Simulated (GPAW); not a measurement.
# CuO (P6_3mc) in GPAW: notebook, part 2 of 2

GPAW 26.7.0. Earlier steps stand in the parts before.

## 4. Band structure, r2SCAN

Input file run.py:

```python
from ase.dft.bandgap import bandgap
from ase.io import read, write
from ase.units import GPa
from gpaw import GPAW, PW

atoms = read('POSCAR')

calc = GPAW(mode=PW(800),
            xc='MGGA_X_R2SCAN+MGGA_C_R2SCAN',
            kpts={'size': (6, 6, 3), 'gamma': True},
            occupations={'name': 'fermi-dirac', 'width': 0.05},
            nbands=33,
            convergence={'density': 1e-05, 'energy': 1e-05},
            maxiter=150,
            txt='gpaw.txt')
atoms.calc = calc
energy = atoms.get_potential_energy()
forces = atoms.get_forces()
stress = atoms.get_stress()
calc.write('gs.gpw')
write('result.traj', atoms)
print(f'Energy: {energy:.6f} eV')
print('Forces (eV/A):')
print(forces.round(4))
print('Stress (GPa):', (stress / GPa).round(3))
print('Fermi level:', round(calc.get_fermi_level(), 4), 'eV')
print(f'Gap: {bandgap(calc)[0]:.4f} eV, direct: {bandgap(calc, direct=True)[0]:.4f} eV')

path = atoms.cell.bandpath('GMKGALHA,LM,KH', npoints=80, eps=1e-4)
bs_calc = calc.fixed_density(kpts=path, symmetry='off', nbands=48,
                             convergence={'bands': 'CBM+6.0', 'eigenstates': 1e-6}, txt='bands.txt')
bs = bs_calc.band_structure()
bs.write('bs.json')
print(f'Gap on the path: {bandgap(bs_calc)[0]:.4f} eV')
```

Input file POSCAR:

```
CuO
1.0
    3.2880244267      0.0000000000      0.0000000000
   -1.6440122134      2.8475126818      0.0000000000
    0.0000000000      0.0000000000      5.3850248600
Cu O
2 2
Direct
    0.6666666667      0.3333333333      0.0000000000
    0.3333333333      0.6666666667      0.5000000000
    0.6666666667      0.3333333333      0.6252000000
    0.3333333333      0.6666666667      0.1252000000
```

Potentials or basis: GPAW PAW data sets (gpaw-data 1.2.1), pw.

Started as:

```bash
> OMP_NUM_THREADS=1 python run.py
```

gpaw.txt:

```text
__  _  _
 | _ |_)|_||  |
 |__||  | ||/\| - 26.7.0

Input parameters:
  mode=PW(ecut=800.0),
  convergence={'density': 1e-05, 'energy': 1e-05},
  kpts=MonkhorstPack(size=(6, 6, 3), gamma=True),
  maxiter=150,
  nbands=33,
  occupations=Occupations(name='fermi-dirac', width=0.05),
  xc=XC(name='MGGA_X_R2SCAN+MGGA_C_R2SCAN')

Diagonalizing LCAO Hamiltonian
Converting LCAO to pw mode

        Cu O

        O
           Cu

Atoms  # Å, Bohr magnetons
|   | symbol |         x |        y |        z |    initial magnetic moments |
|---|--------|-----------|----------|----------|-----------------------------|
| 0 |     Cu |  1.644012 | 0.949171 | 0.000000 | ( 0.0000,  0.0000,  0.0000) |
| 1 |     Cu | -0.000000 | 1.898342 | 2.692512 | ( 0.0000,  0.0000,  0.0000) |
| 2 |      O |  1.644012 | 0.949171 | 3.366718 | ( 0.0000,  0.0000,  0.0000) |
| 3 |      O | -0.000000 | 1.898342 | 0.674205 | ( 0.0000,  0.0000,  0.0000) |

Unit cell  # Å
| periodic |         x |        y |        z |  lengths |     angles |
|----------|-----------|----------|----------|----------|------------|
|      yes |  3.288024 | 0.000000 | 0.000000 | 3.288024 |  90.000000 |
|      yes | -1.644012 | 2.847513 | 0.000000 | 3.288024 |  90.000000 |
|      yes |  0.000000 | 0.000000 | 5.385025 | 5.385025 | 120.000000 |

Number of symmetries: 6
Symmetry operations  # r_c * U_cc + t_c -> r_c
|   | kind |            matrix            |
|---|------|------------------------------|
| 0 |  σ   |  1, 1, 0,  0,-1, 0,  0, 0, 1 |
| 1 |  E   |  1, 0, 0,  0, 1, 0,  0, 0, 1 |
| 2 |  C3  |  0, 1, 0, -1,-1, 0,  0, 0, 1 |
| 3 |  σ   |  0,-1, 0, -1, 0, 0,  0, 0, 1 |
| 4 |  σ   | -1, 0, 0,  1, 1, 0,  0, 0, 1 |
| 5 |  C3  | -1,-1, 0,  1, 0, 0,  0, 0, 1 |

BZ-sampling:
  Number of BZ points: 108
  Number of IBZ points: 17

  Monkhorst-Pack size: [6, 6, 3]
  Monkhorst-Pack shift: [0.08333333333333333, 0.08333333333333333, 0.0]

K-points  # in reciprocal-cell coordinates
|     |                                coordinates |     weight |
|-----|--------------------------------------------|------------|
|   0 | (  0.00000000,   0.00000000,   0.00000000) | 0.00925926 |
|   1 | (  0.00000000,   0.00000000,   0.33333333) | 0.01851852 |
|   2 | (  0.16666667,   0.00000000,  -0.33333333) | 0.05555556 |
|   3 | (  0.16666667,   0.00000000,   0.00000000) | 0.05555556 |
|   4 | (  0.16666667,   0.00000000,   0.33333333) | 0.05555556 |
|   5 | (  0.33333333,  -0.16666667,   0.00000000) | 0.05555556 |
|   6 | (  0.33333333,  -0.16666667,   0.33333333) | 0.11111111 |
|   7 | (  0.33333333,   0.00000000,  -0.33333333) | 0.05555556 |
|   8 | (  0.33333333,   0.00000000,   0.00000000) | 0.05555556 |
|   9 | (  0.33333333,   0.00000000,   0.33333333) | 0.05555556 |
| ... |                                            |            |
|  16 | (  0.50000000,   0.50000000,   0.33333333) | 0.05555556 |

Plane wave coefficients: 2617
Cutoff: 800.0 eV

[... 71 lines left out ...]

eigensolver:
  PPCG
  Converge bands: occupied
  niter=2

density mixing:
  MSR1-Mixer
  Pratt-step length: 0.05
  Maximum mixing coefficient: 0.75
  Old densities: 10
  SVD Regularization: 0.005
  Good broyden scale: 1.0
  Trust region scale: 1.0
  Backstep threshold: 4.0
  History deletion threshold: 6.0
  Fourier metric: weight=20.0, sigma=0.015

occupation numbers:
  Fermi-Dirac:
    width: 0.0500  # eV

poisson solver:
  ecut: 6400.0  # eV

xc functional:
  name: MGGA_X_R2SCAN+MGGA_C_R2SCAN with 2 nearest neighbor stencil

convergence criteria:
- Maximum integral of absolute [dens]ity change: 1e-05 electrons / valence electron
- Maximum [total energy] change in last 3 cyles: 1e-05 eV / valence electron
- Maximum integral of absolute [eigenst]ate change: 4e-08 eV^2 / valence electron
maximum number of iterations: 150

SCF iterations
|iter     | |      energy | eigst |  dens |
|---------|-|-------------|-------|-------|
|iter:   1| |  -45.310901 | +0.22 |       |
|iter:   2| |  -36.449899 | -0.93 | -0.89 |
|iter:   3| |  -33.635215 | -1.27 | -0.96 |
|iter:   4| |  -33.661832 | -2.14 | -1.40 |
|iter:   5| |  -33.721195 | -2.14 | -1.56 |
|iter:   6| |  -33.901344 | -2.77 | -1.69 |
|iter:   7| |  -33.679926 | -2.89 | -1.43 |
|iter:   8| |  -33.684503 | -3.82 | -2.43 |
|iter:   9| |  -33.683979 | -4.95 | -2.57 |
|iter:  10| |  -33.683871 | -4.70 | -2.74 |
|iter:  11| |  -33.683876c| -5.87 | -3.37 |
|iter:  12| |  -33.683882c| -6.85 | -3.73 |
|iter:  13| |  -33.683882c| -7.57c| -4.09 |
|iter:  14| |  -33.683881c| -7.68c| -4.64 |
|iter:  15| |  -33.683881c| -8.36c| -5.14c|

Converged in 15 steps
Energy contributions relative to reference atoms: (reference = -94124.608285)

Energy contributions:
  Kinetic:           5.970548
  Coulomb:         -11.967280
  Zero:              0.477766
  External:          0.000000
  Xc:              -28.137551
  Entropy:          -0.054728
  Spinorbit:         0.000000
  ----------------------------
  Free energy:     -33.711245
  Extrapolated:    -33.683881

dipole moment: (-0.000010, 0.000005, -12.734694)  # |e|*Ang

Fermi level: 3.467
Eigenvalues  # (at kpt = [0.000, 0.000, 0.000])
| band index |      eig [eV] | occ [0-2] |
|------------|---------------|-----------|
|          0 |       -15.882 |     2.000 |
|        ... |               |           |
|          5 |        -1.000 |     2.000 |
|          6 |        -0.823 |     2.000 |
|          7 |        -0.823 |     2.000 |
|          8 |         1.422 |     2.000 |
|          9 |         1.422 |     2.000 |
|         10 |         1.700 |     2.000 |
[... 8 lines left out ...]
|         19 |         9.637 |     0.000 |
|         20 |        11.671 |     0.000 |
|        ... |               |           |
|         32 |        25.447 |     0.000 |

No gap
No difference between direct/indirect transitions

Forces  # eV/Ang
|       x |        y |        z |
|---------|----------|----------|
| 0.00000 | -0.00000 | -0.02503 |  # Cu   0
| 0.00000 | -0.00000 | -0.02504 |  # Cu   1
| 0.00000 |  0.00000 |  0.02537 |  # O    2
| 0.00000 |  0.00000 |  0.02529 |  # O    3

Stress tensor  # eV/Ang^3
|        x |        y |        z |
|----------|----------|----------|
| 0.085671 | 0.000000 | 0.000000 |
| 0.000000 | 0.085671 | 0.000000 |
| 0.000000 | 0.000000 | 0.076638 |

# Writing to gs.gpw (mode='')
```

stdout:

```text
Energy: -33.683881 eV
Forces (eV/A):
[[ 0.     -0.     -0.025 ]
 [ 0.     -0.     -0.025 ]
 [ 0.      0.      0.0254]
 [ 0.      0.      0.0253]]
Stress (GPa): [13.726 13.726 12.279  0.     0.     0.   ]
Fermi level: 3.4665 eV
Gap: 0.0000 eV, direct: 0.0000 eV
Gap on the path: 0.0000 eV
```

Results:

| Quantity | Value |
| --- | --- |
| Free energy | -33.7112 eV |
| Pressure | -13.2 GPa |
| Largest force | 0.025 eV/Å |
| Band gap along the path | none (metal or under the smearing width) |

Forces on the atoms (eV/Å):
```
Cu   0.000  0.000 -0.025
Cu   0.000  0.000 -0.025
O    0.000  0.000  0.025
O    0.000  0.000  0.025
```

Levels at the corners of the path, in eV from the Fermi level:
```tsv
point	band 15	band 16	band 17	band 18	band 19	band 20
Γ	0.01	0.64	0.75	0.76	1.29	6.17
M	-1.21	-1.05	-0.20	0.01	6.47	7.26
K	-1.28	-0.64	-0.64	-0.62	8.35	8.38
Γ	0.01	0.64	0.75	0.76	1.29	6.17
A	0.38	0.38	0.38	0.38	3.73	3.73
L	-0.48	-0.48	-0.46	-0.46	6.45	6.45
H	-1.13	-1.13	-0.43	-0.43	8.40	8.40
A	0.38	0.38	0.38	0.38	3.73	3.73
L	-0.48	-0.48	-0.46	-0.46	6.45	6.45
M	-1.21	-1.05	-0.20	0.01	6.47	7.26
K	-1.28	-0.64	-0.64	-0.62	8.35	8.38
H	-1.13	-1.13	-0.43	-0.43	8.40	8.40
```

Caveat: the k mesh is coarse (spacing up to 0.39 Å⁻¹), so the values aren't converged; with this Cu data set, volumes or pressures lay over 1.5 % or 2 GPa off other programs in two to four cells of ten; the PAW data sets were made with another functional, which shifts forces and pressure a little; the run has no spin polarisation; semilocal functionals often make such compounds metallic where correlation or magnetic order opens a gap, which also shifts bond lengths.

## 5. Band structure, PW91

run.py, as its differences from that of step 4:

```diff
@@ -3,3 +3,5 @@
 from ase.units import GPa
-from gpaw import GPAW, PW
+from gpaw import GPAW, PW, setup_paths
+
+setup_paths.insert(0, '.')
 
@@ -8,3 +10,3 @@
 calc = GPAW(mode=PW(800),
-            xc='MGGA_X_R2SCAN+MGGA_C_R2SCAN',
+            xc='GGA_X_PW91+GGA_C_PW91',
             kpts={'size': (6, 6, 3), 'gamma': True},
```

POSCAR is that of step 4.

Potentials or basis: PAW data sets generated in the run's folder for this functional, pw.

Started as:

```bash
> gpaw-setup -f GGA_X_PW91+GGA_C_PW91 Cu O
> OMP_NUM_THREADS=1 python run.py
```

Results (log left out):

- Free energy: -19.4685 eV
- Pressure: -8.6 GPa
- Largest force: 0.043 eV/Å
- Band gap along the path: none (metal or under the smearing width)

Forces on the atoms (eV/Å):
```
Cu   0.000  0.000 -0.043
Cu   0.000  0.000 -0.043
O    0.000  0.000  0.043
O    0.000  0.000  0.043
```

Stress tensor (GPa, compression positive):
```
-9.05  0.00  0.00
 0.00 -9.05  0.00
 0.00  0.00 -7.78
```

Levels at the corners of the path, in eV from the Fermi level:
```
point  band 14  band 15  band 16  band 17  band 18  band 19  band 20
    Γ     0.01     0.01     0.63     0.73     0.73     0.97     5.66
    M    -1.51    -1.17    -1.05    -0.18     0.01     5.95     6.87
    K    -1.27    -1.27    -0.61    -0.60    -0.60     7.77     7.77
    Γ     0.01     0.01     0.63     0.73     0.73     0.97     5.66
    A    -0.64     0.37     0.37     0.37     0.37     3.38     3.38
    L    -1.54    -0.48    -0.48    -0.45    -0.45     6.04     6.04
    H    -1.42    -1.09    -1.09    -0.41    -0.41     8.01     8.01
    A    -0.64     0.37     0.37     0.37     0.37     3.38     3.38
    L    -1.54    -0.48    -0.48    -0.45    -0.45     6.04     6.04
    M    -1.51    -1.17    -1.05    -0.18     0.01     5.95     6.87
    K    -1.27    -1.27    -0.61    -0.60    -0.60     7.77     7.77
    H    -1.42    -1.09    -1.09    -0.41    -0.41     8.01     8.01
```

Caveat: the k mesh is coarse (spacing up to 0.39 Å⁻¹), so the values aren't converged; with this Cu data set, volumes or pressures lay over 1.5 % or 2 GPa off other programs in two to four cells of ten; the run has no spin polarisation; semilocal functionals often make such compounds metallic where correlation or magnetic order opens a gap, which also shifts bond lengths.

## 6. Band structure, vdW-DF-cx

run.py, as its differences from that of step 5:

```diff
@@ -2,6 +2,3 @@
 from ase.io import read, write
-from ase.units import GPa
-from gpaw import GPAW, PW, setup_paths
-
-setup_paths.insert(0, '.')
+from gpaw import GPAW, PW
 
@@ -10,3 +7,3 @@
 calc = GPAW(mode=PW(800),
-            xc='GGA_X_PW91+GGA_C_PW91',
+            xc={'name': 'vdW-DF-cx', 'backend': 'libvdwxc'},
             kpts={'size': (6, 6, 3), 'gamma': True},
@@ -20,3 +17,2 @@
 forces = atoms.get_forces()
-stress = atoms.get_stress()
 calc.write('gs.gpw')
@@ -26,3 +22,2 @@
 print(forces.round(4))
-print('Stress (GPa):', (stress / GPa).round(3))
 print('Fermi level:', round(calc.get_fermi_level(), 4), 'eV')
```

POSCAR is that of step 5.

Potentials or basis: GPAW PAW data sets (gpaw-data 1.2.1), pw.

Started as:

```bash
> OMP_NUM_THREADS=1 python run.py
```

The run converged. Its results:

```
Free energy             : 29.4870 eV
Largest force           : 0.044 eV/Å
Band gap along the path : none (metal or under the smearing width)
```

Forces in eV/Å, atoms in the order of the input:
```
Cu   0.000  0.000 -0.044
Cu   0.000  0.000 -0.044
O    0.000  0.000  0.044
O    0.000  0.000  0.044
```

Levels at the corners of the path, in eV from the Fermi level:
```tsv
point	band 15	band 16	band 17	band 18	band 19	band 20
Γ	0.01	0.63	0.73	0.73	1.00	5.71
M	-1.17	-1.06	-0.18	0.01	6.00	6.83
K	-1.28	-0.61	-0.60	-0.60	7.82	7.82
Γ	0.01	0.63	0.73	0.73	1.00	5.71
A	0.37	0.37	0.37	0.37	3.40	3.40
L	-0.48	-0.48	-0.45	-0.45	6.03	6.03
H	-1.10	-1.10	-0.41	-0.41	7.95	7.95
A	0.37	0.37	0.37	0.37	3.40	3.40
L	-0.48	-0.48	-0.45	-0.45	6.03	6.03
M	-1.17	-1.06	-0.18	0.01	6.00	6.83
K	-1.28	-0.61	-0.60	-0.60	7.82	7.82
H	-1.10	-1.10	-0.41	-0.41	7.95	7.95
```

Caveat: the k mesh is coarse (spacing up to 0.39 Å⁻¹), so the values aren't converged; the PAW data sets were made with another functional, which shifts forces and pressure a little; the run has no spin polarisation; semilocal functionals often make such compounds metallic where correlation or magnetic order opens a gap, which also shifts bond lengths.

## 7. Summary

```tsv
level	potentials or basis	pressure (GPa)	largest force (eV/Å)
LDA	the program's PAW data sets (release 1.2.1) made for this functional, pw	-19.5	0.03
PBE	GPAW PAW data sets (gpaw-data 1.2.1), pw	-7.9	0.04
r2SCAN	GPAW PAW data sets (gpaw-data 1.2.1), pw	-13.2	0.03
PW91	PAW data sets generated in the run's folder for this functional, pw	-8.6	0.04
vdW-DF-cx	GPAW PAW data sets (gpaw-data 1.2.1), pw	-	0.04
```

Alike in all rows: task band structure; no spin polarisation; cell as given; k mesh 6 × 6 × 3; cutoff (eV) 800; smearing fermi-dirac 0.05 eV; the mesh is coarse, so values aren't converged.

Caveats: all runs use coarse meshes; the run has no spin polarisation; semilocal functionals often make such compounds metallic where correlation or magnetic order opens a gap, which also shifts bond lengths; with this Cu data set, volumes or pressures lay over 1.5 % or 2 GPa off other programs in two to four cells of ten (some runs); the PAW data sets were made with another functional, which shifts forces and pressure a little (some runs).

Absolute energies hang on the potentials; compare differences alone.
